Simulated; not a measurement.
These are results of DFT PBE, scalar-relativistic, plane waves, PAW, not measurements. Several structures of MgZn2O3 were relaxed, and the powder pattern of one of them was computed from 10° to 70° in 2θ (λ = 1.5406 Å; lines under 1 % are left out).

Cu Kα1 powder pattern (kinematic, no thermal factors).
```
2θ (°)  relative intensity
 18.00                  20
 24.74                  19
 31.45                  62
 34.05                  45
 35.88                 100
 36.47                   4
 38.77                   6
 40.42                   5
 47.02                   9
 47.02                  17
 48.90                   3
 50.75                   3
 52.09                   2
 52.09                   3
 55.58                   2
 55.98                  42
 60.93                   2
 60.93                   1
 62.13                  39
 65.26                   1
 65.63                   2
 65.63                   4
 67.17                  22
 67.17                  11
 68.30                   5
 68.30                  10
```

Problem. Which structure gives it?
A.

Space group I4/mmm (No. 139). a = 3.048 Å, b = 3.048 Å, c = 12.900 Å, α = 90.00°, β = 90.00°, γ = 90.00°
```csv
atom,site,symmetry,x,y,z
Mg,2a,4/mmm,0.0000,0.0000,0.0000
Zn,4e,4mm,0.0000,0.0000,0.3327
O,2b,4/mmm,0.5000,0.5000,0.0000
O,4e,4mm,0.5000,0.5000,0.3346
```

B.

Space group Cmc2_1 (No. 36). a = 9.847 Å, b = 5.685 Å, c = 5.262 Å, α = 90.00°, β = 90.00°, γ = 90.00°
```csv
atom,site,symmetry,x,y,z
Mg,4a,m..,0.5000,0.1685,0.5011
Zn,8b,1,0.3334,0.3320,0.9985
O,8b,1,0.3343,0.3335,0.3810
O,4a,m..,0.5000,0.1628,0.8800
```

C.

Space group P3m1 (No. 156). a = 3.268 Å, b = 3.268 Å, c = 7.966 Å, α = 90.00°, β = 90.00°, γ = 120.00°
```
atom  site  symmetry       x       y       z
  Mg    1a       3m. 0.0000  0.0000  0.9971
  Zn    1c       3m. 0.6667  0.3333  0.6685
  Zn    1b       3m. 0.3333  0.6667  0.3333
   O    1c       3m. 0.6667  0.3333  0.9194
   O    1b       3m. 0.3333  0.6667  0.5841
   O    1a       3m. 0.0000  0.0000  0.2476
```

Solution. B. Its strongest line, at 2θ = 35.88°, has d = λ/(2 sin θ) = 2.501 Å and is the (3 1 1) reflection of the conventional Cmc2_1 cell with a = 9.847 Å, b = 5.685 Å, c = 5.262 Å. The others have their strongest lines at 41.9° (A); 33.6° (C).

The cells needn't be stable.
